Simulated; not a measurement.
# ZnSb: the cost of one run

All numbers below are computed with an electronic-structure code (DFT PBE, plane waves, PAW, scalar-relativistic, no spin polarisation).

## Step 1: The starting structure

The cell holds 16 atoms (Sb8Zn8): a = 6.162 Å, b = 7.802 Å, c = 8.159 Å, α = 89.64°, β = 89.94°, γ = 90.42°.

Coordinates:

```
Zn Sb
1.0
     6.16220   -0.02294    0.00328
    -0.02856    7.80189    0.02459
     0.00428    0.02578    8.15931
Zn Sb
8 8
Direct
  0.45709 0.10265 0.88857
  0.05100 0.89110 0.32952
  0.93581 0.38943 0.15540
  0.55819 0.55905 0.63135
  0.53292 0.86519 0.13799
  0.92991 0.11287 0.65295
  0.07441 0.59647 0.88372
  0.40370 0.36956 0.38667
  0.16417 0.04794 0.13973
  0.38881 0.96918 0.58282
  0.69719 0.42149 0.89809
  0.88196 0.60161 0.38319
  0.85669 0.89663 0.91746
  0.67810 0.10601 0.37702
  0.38814 0.60437 0.07257
  0.09924 0.39117 0.57703
```

## Step 2: The run

Input file input.yaml:

```yaml
crystal:
  lattice:
    - [6.162203, -0.02294, 0.00328]
    - [-0.028558, 7.801889, 0.024592]
    - [0.004281, 0.02578, 8.159313]
  atoms:
    - { symbol: Zn, position: [0.457094, 0.102652, 0.888565] }
    - { symbol: Zn, position: [0.051001, 0.8911, 0.329521] }
    - { symbol: Zn, position: [0.935815, 0.389428, 0.155395] }
    - { symbol: Zn, position: [0.558185, 0.559055, 0.631345] }
    - { symbol: Zn, position: [0.532921, 0.865187, 0.137986] }
    - { symbol: Zn, position: [0.929912, 0.112868, 0.652946] }
    - { symbol: Zn, position: [0.074412, 0.596465, 0.883716] }
    - { symbol: Zn, position: [0.403702, 0.369563, 0.38667] }
    - { symbol: Sb, position: [0.164166, 0.047942, 0.139727] }
    - { symbol: Sb, position: [0.388814, 0.969184, 0.582818] }
    - { symbol: Sb, position: [0.697191, 0.421491, 0.898086] }
    - { symbol: Sb, position: [0.881956, 0.601606, 0.383187] }
    - { symbol: Sb, position: [0.856689, 0.896631, 0.917463] }
    - { symbol: Sb, position: [0.678104, 0.106012, 0.377018] }
    - { symbol: Sb, position: [0.388142, 0.604367, 0.072571] }
    - { symbol: Sb, position: [0.09924, 0.391172, 0.577033] }
kpoints:
  mp_grid: { grid: [3, 2, 2] }
magnetization:
  spin_polarized: false
scf:
  occupations: { method: fermi_dirac, width: 0.05 }
hamiltonian:
  pseudopotentials: { kind: paw }
  xc: pbe
basis:
  ecutwfc: 420
md:
  timestep: 1.5
  n_steps: 20
  ensemble: nve
  temperature: 1200.0
  initial_velocities: maxwell_boltzmann
  seed: 898488
```

The run is started by

```console
dft run input.yaml --threads 2 --pin off --max-ram 2560MiB --backend cpu --events-out ev --progress --plain --runs-dir out
```

Q: Estimate wall time and peak memory on 2 threads of Intel Xeon 6975P-C (Granite Rapids), shared host.

About 2.5 min, with a peak of 1.2 GiB.
